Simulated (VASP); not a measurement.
Set up this calculation in VASP 6.6.1, as the native input.

| Quantity | Value |
| --- | --- |
| Task | work function |
| Functional | PBEsol |
| Potentials or basis | VASP PAW PBE potentials, release 64 (Li_sv, F) |
| Cutoff | 520 eV |
| k mesh | 9 × 7 × 1 |
| Occupations | gaussian, width 0.03 eV |
| Spin | no spin polarisation |
| Dipole correction | yes |
| Further INCAR settings | ALGO = Fast; EDIFF = 1e-07 |

The structure of LiF lies in POSCAR:

```
LiF                                     
1.0
    2.8268432400      0.0000000000      0.0000000000
    0.0000000000      3.9977600000      0.0000000000
    0.0000000000      0.0000000000     23.8939587700
  Li              F             
     8     8
Direct
     0.0000000000000000    0.0000000000000000    0.2984046943839296
     0.5000000000000000    0.5000000000000000    0.3475227925090628
     0.0000000000000000    0.0000000000000000    0.4121267608692117
     0.5000000000000000    0.5000000000000000    0.4693766408154650
     0.0000000000000000    0.0000000000000000    0.5306233591845351
     0.5000000000000000    0.5000000000000000    0.5878732391307883
     0.0000000000000000    0.0000000000000000    0.6524772074909372
     0.5000000000000000    0.5000000000000000    0.7015953056160705
     0.0000000000000000    0.5000000000000000    0.2932211021650633
     0.5000000000000000    0.0000000000000000    0.3503299999144568
     0.0000000000000000    0.5000000000000000    0.4108620882532982
     0.5000000000000000    0.0000000000000000    0.4701981627513713
     0.0000000000000000    0.5000000000000000    0.5298018372486286
     0.5000000000000000    0.0000000000000000    0.5891379117467018
     0.0000000000000000    0.5000000000000000    0.6496700000855433
     0.5000000000000000    0.0000000000000000    0.7067788978349369
```

The cell was built by a generator and needn't be a form met in nature.

One way to write it, as run:

INCAR

```
SYSTEM = LiF
  PREC = Accurate
  ENCUT = 520
  EDIFF = 1E-7
  ISMEAR = 0
  SIGMA = 0.03
  LREAL = .FALSE.
  LASPH = .TRUE.
  NELM = 100
  ALGO = Fast
  ISIF = 2
  LWAVE = .FALSE.
  LCHARG = .TRUE.
  LDIPOL = .TRUE.
  IDIPOL = 3
  DIPOL = 0.5 0.5 0.500
  GGA = PS
  LVHAR = .TRUE.
  LVACPOTAV = .TRUE.
  KPAR = 4
```

KPOINTS

```
Automatic mesh
0
G
  9 7 1
  0 0 0
```

Potentials or basis: VASP PAW PBE potentials, release 64 (Li_sv, F).

Launch:

```sh
$ cat potpaw_PBE.64/Li_sv/POTCAR potpaw_PBE.64/F/POTCAR > POTCAR
$ mpirun -np 4 vasp_std > vasp.out
```

Results of the run:

The largest force is 0.006 eV/Å and the band gap on the k mesh is 6.21 eV, direct. The ionisation potential of the upper face is 7.16 eV.

Caveat: the PAW data sets were made with another functional, which shifts forces and pressure a little.

Run time: 110 s on 4 MPI ranks on Intel(R) Xeon(R) Platinum 8559C (Emerald Rapids) (shared host), peak memory 0.46 GiB a rank.
